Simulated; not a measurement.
Level of theory: DFT PBE, scalar-relativistic, plane waves, PAW. Settings: cutoff 420 eV, Γ-centred meshes spaced at most about 0.3 Å⁻¹, and about 0.25 Å⁻¹ or finer for metals (2π included), Gaussian smearing. No spin polarisation.

Each guess is relaxed in cell and atoms at zero pressure, on a coarse mesh first where it starts far from rest and then on a converged one. The steps can't lower the symmetry of the start, but it can rise. Energies are static (0 K, no zero-point motion).

Two unrelaxed guesses for Hf2TaO3:

A.

```
Hf Ta O
1.0
     3.22450    0.00000    0.00000
     0.00000    3.22450    0.00000
     0.00000    0.00000    7.16293
Hf Ta O
2 1 3
Direct
  0.50000 0.00000 0.73987
  0.00000 0.50000 0.26013
  0.50000 0.50000 0.00000
  0.50000 0.00000 0.38354
  0.00000 0.50000 0.61646
  0.00000 0.00000 0.00000
```

B.

```
Hf Ta O
1.0
     2.27868    1.31560    4.04814
    -2.27868    1.31560    4.04814
     0.00000   -2.63119    4.04814
Hf Ta O
2 1 3
Direct
  0.87858 0.87858 0.87858
  0.12142 0.12142 0.12142
  0.50000 0.50000 0.50000
  0.50000 0.00000 0.50000
  0.50000 0.50000 0.00000
  0.00000 0.50000 0.50000
```

**Question.** Where do they end, and which end is lower?

**Answer.** A ends lower, by 0.31 eV/atom. A: P-4m2 at 12.4 Å³/atom → P-4m2 at 13.3 Å³/atom; B: R-3m at 12.1 Å³/atom → R-3m at 15.5 Å³/atom. Counting O atoms around Hf and Ta (those within 1.25 times the shortest such distance or 1.15 times the sum of covalent radii, 1.27 where that leaves under three), the end of A has Hf 5, Ta 4 and the end of B has Hf 3, Ta 6. End of A. Conventional cell: a = 3.010 Å, c = 8.822 Å. Hf has 5 O at 2.24–2.30 Å, 4 Hf at 3.01 Å, 2 O at 3.28 Å and 2 Ta at 3.28 Å; Ta has 4 O at 2.13 Å, 4 Ta at 3.01 Å and 4 Hf at 3.28 Å; O on a site of symmetry 2mm is surrounded by 5 Hf at 2.24–2.30 Å; 1 more site not described. End of B. Conventional cell: a = 5.287 Å, c = 11.530 Å. Hf is surrounded by 3 O at 2.04 Å, 4 Ta at 3.11–3.27 Å and 3 Hf at 3.26 Å; Ta has 6 O at 2.45 Å and 8 Hf at 3.11–3.27 Å; around O lie 2 Hf at 2.04 Å, 2 Ta at 2.45 Å and 4 O at 2.64 Å.

Ends held by symmetry can be saddle points. Neither end is the lowest form computed: that has space group P4mm (No. 99) and lies 204 meV/atom below the better end. These runs have no spin–orbit coupling, which can matter for Hf and Ta. In P-4m2, R-3m an odd number of electrons in the primitive cell allows no gap without spin; a larger cell or a magnetic state could open one. A magnetic state wasn't ruled out in cells without spin, among them P-4m2, R-3m. Some candidate types were left out of the draw beforehand, so a known form may be missing.
